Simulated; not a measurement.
# ScH2: the cost of one run

Program: an electronic-structure code. Level of theory: DFT r2SCAN, scalar-relativistic, plane waves, PAW. These are calculated values, not measurements.

## 1. Starting point

It takes space group Fm-3m (No. 225, cubic). Conventional cell: a = 4.783 Å, b = 4.783 Å, c = 4.783 Å, α = 90.00°, β = 90.00°, γ = 90.00°. Sc (site symmetry m-3m) is surrounded by 8 H at 2.07 Å. Around H (site symmetry -43m) lie 4 Sc at 2.07 Å.

Structure file:

```cif
data_structure
_symmetry_space_group_name_H-M 'Fm-3m'
_symmetry_Int_Tables_number 225
_cell_length_a 4.7832
_cell_length_b 4.7832
_cell_length_c 4.7832
_cell_angle_alpha 90.000
_cell_angle_beta 90.000
_cell_angle_gamma 90.000
_cell_volume 109.43
loop_
_atom_site_label
_atom_site_type_symbol
_atom_site_symmetry_multiplicity
_atom_site_Wyckoff_symbol
_atom_site_fract_x
_atom_site_fract_y
_atom_site_fract_z
_atom_site_occupancy
Sc1 Sc 4 a 0.00000 0.00000 0.00000 1
H1 H 8 c 0.25000 0.75000 0.75000 1
```

No relaxation comes first: the listed cell is the starting point.

## 2. Zero of energy

The reference gives a free energy of -2174.7516 eV, pressure -1.24 GPa, largest force 0.000 eV/Å and gap on the mesh none (metal). It was computed beforehand with the settings of the runs below.

## 3. The scan: biaxial against axial strain

The cell is strained by p along both x and y and by q along z, with fractional coordinates fixed.

## 4. Point p = -0.030, q = -0.030

Input file input.yaml:

```yaml
crystal:
  lattice:
    - [0.0, 2.3198326, 2.3198326]
    - [2.3198326, 0.0, 2.3198326]
    - [2.3198326, 2.3198326, 0.0]
  atoms:
    - { symbol: Sc, position: [0.0, 0.0, 0.0] }
    - { symbol: H, position: [0.25, 0.25, 0.25] }
    - { symbol: H, position: [0.75, 0.75, 0.75] }
basis:
  ecutwfc: 500
kpoints:
  mp_grid: { grid: [18, 18, 18] }
hamiltonian:
  xc: r2scan
scf:
  occupations: { method: gaussian, width: 0.15 }
output:
  forces: true
  stress: true
  eigenvalues: true
```

Q: Estimate wall time and peak memory on 1 thread of an x86-64 CPU, shared host.

About 2.9 s, with a peak of 0.47 GiB.
